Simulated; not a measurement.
BeBr₂ (CdCl2 type), relaxed with r2SCAN+rVV10: 9 runs in a plane-wave code, each a construction of maximally localised Wannier functions. It is trigonal, R-3m (No. 166); a = 3.486 Å, c = 18.339 Å in the conventional setting, 21.44 Å³ an atom. Around Be lie 6 Br at 2.43 Å; around Br lie 3 Be at 2.43 Å. Values at 0 K without nuclear motion; spin polarisation is off, and the phase may be a hypothetical one.

```
CELL_PARAMETERS angstrom
1.74279 1.00620 6.11286
-1.74279 1.00620 6.11286
0.00000 -2.01240 6.11286
ATOMIC_POSITIONS crystal
Be 0.00000 0.00000 0.00000
Br 0.25883 0.25883 0.25883
Br 0.74117 0.74117 0.74117
```

Windows count from the top of the filled bands; a dash means that no such window was set (without an outer window there is no disentanglement). Rows marked drawn have settings drawn at random (some not listed).

| functional | SCF mesh | trial orbitals | functions | mesh | window (eV) | frozen (eV) | settings | Ω total (Å²) | Ω invariant (Å²) | largest spread (Å²) | least projectability | interpolation miss of the model's filled bands (eV, to the nearest computed level) |
| --- | --- | --- | --- | --- | --- | --- | --- | --- | --- | --- | --- | --- |
| PBE | 6×6×6 | Br s, Br p | 8 | 4×4×4 | – | – | chosen | 9.44 | 8.05 | 1.18 | 0.91 | 0.108 |
| PBE | 6×6×6 | Br s, Br p | 8 | 8×8×8 | – | – | chosen | 10.14 | 8.79 | 1.28 | 0.91 | 0.008 |
| PBE | 6×6×6 | Br p | 6 | 6×6×6 | – | – | chosen | 10.55 | 10.44 | 1.76 | 0.81 | 0.030 |
| r2SCAN | 6×6×6 | Br s, Br p | 8 | 6×6×6 | – | – | chosen | 9.69 | 8.31 | 1.22 | 0.92 | 0.023 |
| r2SCAN | 6×6×6 | Br p | 6 | 6×6×6 | – | – | chosen | 10.29 | 10.19 | 1.72 | 0.82 | 0.025 |
| HSE06 | 6×6×6 | Br p | 6 | 6×6×6 | – | – | chosen | 10.32 | 10.21 | 1.72 | 0.82 | – |

**Question.** Estimate from these rows what the further settings give.

| functional | SCF mesh | trial orbitals | functions | mesh | window (eV) | frozen (eV) | settings |
| --- | --- | --- | --- | --- | --- | --- | --- |
| PBE | 6×6×6 | Br s, Br p | 8 | 6×6×6 | – | – | chosen |
| PBE | 6×6×6 | Br p (loose tolerance) | 6 | 6×6×6 | – | – | drawn |
| HSE06 | 6×6×6 | Br s, Br p | 8 | 6×6×6 | – | – | chosen |

**Answer.**
```json
{"functional": "PBE", "SCF mesh": "6×6×6", "trial orbitals": "Br s, Br p", "functions": "8", "mesh": "6×6×6", "window (eV)": "–", "frozen (eV)": "–", "settings": "chosen", "Ω total (Å²)": "9.95", "Ω invariant (Å²)": "8.58", "largest spread (Å²)": "1.26", "least projectability": "0.91", "interpolation miss of the model's filled bands (eV, to the nearest computed level)": "0.028"}
{"functional": "PBE", "SCF mesh": "6×6×6", "trial orbitals": "Br p (loose tolerance)", "functions": "6", "mesh": "6×6×6", "window (eV)": "–", "frozen (eV)": "–", "settings": "drawn", "Ω total (Å²)": "10.55", "Ω invariant (Å²)": "10.44", "largest spread (Å²)": "1.76", "least projectability": "0.81", "interpolation miss of the model's filled bands (eV, to the nearest computed level)": "0.030"}
{"functional": "HSE06", "SCF mesh": "6×6×6", "trial orbitals": "Br s, Br p", "functions": "8", "mesh": "6×6×6", "window (eV)": "–", "frozen (eV)": "–", "settings": "chosen", "Ω total (Å²)": "9.70", "Ω invariant (Å²)": "8.32", "largest spread (Å²)": "1.22", "least projectability": "0.92", "interpolation miss of the model's filled bands (eV, to the nearest computed level)": "–"}
```

A dash in the last column means that the miss wasn't evaluated.

For Br s, Br p with PBE the spread goes 9.44 Å² (4×4×4), 9.95 Å² (6×6×6), 10.14 Å² (8×8×8): finite differences on a coarse mesh understate it.

The runs are scalar-relativistic, without spin-orbit coupling.

Cost: 9 timed runs behind this (inputs of 3 atoms) needed 1.1 s to 2.4 min of wall time each (median 2.5 s), on 4 threads of Arm Neoverse V2. Launch command: `dft run input.yaml --threads 4 --pin off --max-ram 3686MiB --backend cpu --events-out ev --progress --plain --runs-dir out`. The hosts were shared, so the times are rough. The program was a development build.
